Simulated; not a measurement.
CsCl-type GdZn

**The experiment.** The Crystallography Open Database holds a cell as deposited of cubic GdZn (space group Pm-3m), temperature not stated (1981): a = 3.618 Å, 23.68 Å³/atom.

Computed with an electronic-structure code (plane waves, PAW, 420 eV cutoff): PBE, scalar-relativistic, collinear spin, Γ-centred 10×10×10 mesh, 0.05 eV Gaussian smearing; PAW files: the program's generated set soft_2.

Space group Pm-3m (No. 221). a = 3.606 Å, b = 3.606 Å, c = 3.606 Å, α = 90.00°, β = 90.00°, γ = 90.00°
```
atom  site  symmetry       x       y       z
  Gd    1a      m-3m  0.0000  0.0000  0.0000
  Zn    1b      m-3m  0.5000  0.5000  0.5000
```

The start was a prototype's sites filled with these elements; the Crystallography Open Database holds the compound in this structure.

Magnetic state: ferromagnetic, site spin moments Gd 7.16 μB.

The cell above was scaled in volume, its shape and atoms being fixed by the lattice's symmetry. Energies are counted from the cell above.

| V (Å³/atom) | ΔE (meV/atom) | P (GPa) | largest moment (μB) |
| --- | --- | --- | --- |
| 22.16 | 13.4 | 3.5 | 7.16 |
| 22.51 | 6.9 | 2.4 | 7.16 |
| 22.98 | 1.6 | 1.1 | 7.16 |
| 23.45 | 0.0 | 0.0 | 7.16 |
| 23.92 | 1.5 | -1.0 | 7.17 |
| 24.39 | 6.0 | -2.0 | 7.17 |
| 25.09 | 17.4 | -3.2 | 7.16 |
| 25.79 | 33.9 | -4.3 | 7.16 |

Problem. What do the points give for the equilibrium volume, the bulk modulus and its pressure derivative (third-order Birch–Murnaghan)?

Solution. V0 = 23.45 Å³/atom, B0 = 55 GPa, B0′ = 4.1.

B0·V0 = 54.7 GPa × 23.45 Å³ = 8.01 eV/atom sets the scale: near the minimum ΔE ≈ ½ B0 V0 x², with x = V/V0 − 1, and a pressure of 0.5 GPa squeezes the volume by about 1 %. At the ends of the curve: x = −5.5 % predicts 12.1 meV/atom and the run gives 13.4; x = +10.0 % predicts 40.0 meV/atom and the run gives 33.9. The lopsidedness is anharmonic: atoms resist being pushed together more than being pulled apart.

**Comparison.** The computed cell (3.606 Å, 23.45 Å³/atom) differs from the database's by −1.0 % in volume, about −0.3 % in length. PBE more often overestimates volumes; a smaller cell is partly the thermal expansion and zero-point motion that the static lattice lacks, roughly 1.0 to 2.4 % in volume at 300 K (room temperature assumed) by Grüneisen's rule, γ·3k_BT/(B0·V0) with γ of 1 to 2.5.

Without a U the 4f levels of Gd lie too near the Fermi level, so their share of the states there, and what hangs on it, is overstated. For elements this heavy, spin–orbit coupling would shift levels and gaps; it isn't included here. Site moments are of spin, integrated over atomic spheres. The moments were started parallel, and the real magnetic order may be another. The run is a metal.

Run times: 8 of the runs behind this (inputs of 2 atoms) needed 5.3 to 18 s of wall time each (median 6.8 s), on 2 threads of Arm Neoverse V2. Launch command: `dft run input.yaml --threads 2 --pin off --max-ram 2662MiB --backend cpu --events-out ev --progress --plain --runs-dir out`. The hosts were shared with other jobs. The program was a development build.
